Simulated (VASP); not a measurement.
# MgS: MP2 energy, by NBANDSHIGH

MgS, Fm-3m (no. 225), 2 atoms in the cell. HF, MP2; PAW potentials S_GW, Mg_GW (PBE set).

| NBANDSHIGH | MP2 correlation energy (eV) | Exchange part of the second-order energy (eV) | Total energy in Hartree-Fock (eV) | Total energy in MP2 (eV) | Time (s) |
|---|---|---|---|---|---|
| 8 | -1.267 | 0.716 | -3.794 | -5.061 | 7.4 |
| 16 | -3.327 | 1.889 | -3.794 | -7.121 | 7.6 |
| 28 | -4.240 | 2.451 | -3.794 | -8.034 | 7.9 |
| 44 | -4.808 | 2.842 | -3.794 | -8.602 | 7.6 |
| 64 | -5.057 | 3.015 | -3.794 | -8.851 | 7.3 |
| 100 | -5.228 | 3.116 | -3.794 | -9.023 | 7.8 |

Limits: The primitive cell is sampled at Gamma alone, so every total energy is off by electronvolts; only differences at like settings carry meaning.

## Input of the first row

INCAR.step1:
```
SYSTEM = MgS
ISMEAR = 0
SIGMA = 0.001
EDIFF = 1E-6
PREC = Accurate
LASPH = .True.
LREAL = .False.
LCHARG = .False.
ISYM = -1
ENCUT = 300
GGA = PE
LWAVE = .True.
ALGO = Normal
```

INCAR.step2, as INCAR.step1 but for:
```
- EDIFF = 1E-6
- ALGO = Normal
+ EDIFF = 1E-7
+ LHFCALC = .True.
+ AEXX = 1.0
+ ALDAC = 0.0
+ AGGAC = 0.0
+ HFRCUT = -1
+ PRECFOCK = Fast
+ ALGO = All
```

INCAR.step3, as INCAR.step2 but for:
```
- EDIFF = 1E-7
- ALGO = All
+ EDIFF = 1E-8
+ ALGO = Exact
+ NELM = 1
+ NBANDS = 411
```

INCAR.step4, as INCAR.step3 but for:
```
- EDIFF = 1E-8
- ALGO = Exact
- NELM = 1
- NBANDS = 411
+ ALGO = MP2NO
+ LAPPROX = .True.
+ NBANDS = 412
```

INCAR.step5, as INCAR.step4 but for:
```
- ALGO = MP2NO
- LAPPROX = .True.
- NBANDS = 412
+ ALGO = Subrot
+ NELM = 1
+ NBANDS = 8
+ NBANDSHIGH = 8
```

INCAR.step6, as INCAR.step5 but for:
```
- HFRCUT = -1
- LWAVE = .True.
- ALGO = Subrot
- NELM = 1
+ LWAVE = .False.
+ ALGO = MP2
+ LMAXFOCKAE = 4
```

KPOINTS:
```
k-points
0
Gamma
  1 1 1
```

POSCAR:
```
MgS
1.0
    0.0000000000      2.6016500000      2.6016500000
    2.6016500000      0.0000000000      2.6016500000
    2.6016500000      2.6016500000      0.0000000000
S Mg
1 1
Direct
    0.5000000000      0.5000000000      0.5000000000
    0.0000000000      0.0000000000      0.0000000000
```

Commands (each step's output is kept before the next begins):
```
cat potpaw_PBE.64/S_GW/POTCAR potpaw_PBE.64/Mg_GW/POTCAR > POTCAR
cp INCAR.step1 INCAR
mpirun -np 4 vasp_std > vasp.out
cp INCAR.step2 INCAR
mpirun -np 4 vasp_std > vasp.out
cp INCAR.step3 INCAR
mpirun -np 4 vasp_std > vasp.out
cp INCAR.step4 INCAR
mpirun -np 4 vasp_std > vasp.out
cp WAVECAR.FNO WAVECAR
cp INCAR.step5 INCAR
mpirun -np 4 vasp_std > vasp.out
cp INCAR.step6 INCAR
mpirun -np 4 vasp_std > vasp.out
```

Changes of the last row against the first:
```
(steps 5 and 6)
- NBANDS = 8
- NBANDSHIGH = 8
+ NBANDS = 100
+ NBANDSHIGH = 100
```

VASP 6.6.1 took 7.4 s on 4 cores (Intel Xeon 6975P-C (Granite Rapids)), a shared host.
